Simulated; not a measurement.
## Two states of VO

```
V O
1.0
     4.44504    2.22252    2.22252
     2.22252    4.44504    2.22252
     2.22252    2.22252    4.44504
V O
2 2
Direct
  0.00000 0.00000 0.00000
  0.50000 0.50000 0.50000
  0.25000 0.25000 0.25000
  0.75000 0.75000 0.75000
```

Single point with PBE, with U_eff = 6.07 eV on V d (all-electron-ortho-atomic projectors). Cutoff 420 eV, PAW datasets, 7×7×7 Γ-centred k mesh, gaussian filling (width 0.0373 eV).

State A: V1 up, V2 down (collinear spin). State B: V1 up, V2 up (collinear spin).

Task: Compare the two self-consistent states.

Result: State A is lower by 62.4 meV an atom at zero smearing.

| state | free energy (meV/atom) | largest moment in a small sphere (μB) | net moment (μB/cell) | gap on mesh (eV) | pressure (GPa) | largest force (eV/Å) |
| --- | --- | --- | --- | --- | --- | --- |
| A | 0.0 | 2.35 | 0.00 | 3.12 | 3.3 | 0.00 |
| B | 62.4 | 2.36 | 6.00 | 2.20 | 6.2 | 0.00 |

Origin: a known structure type with other elements, at an estimated volume, so it need not be a known compound. Caveats: an odd or shifted mesh can miss the band edges, so this level's true gap may be smaller.

Run times: of two timed runs behind this (inputs of 4 atoms), the shorter took 25 s of wall time and the longer 28 s, on one thread (processor not recorded). The program was a development build.
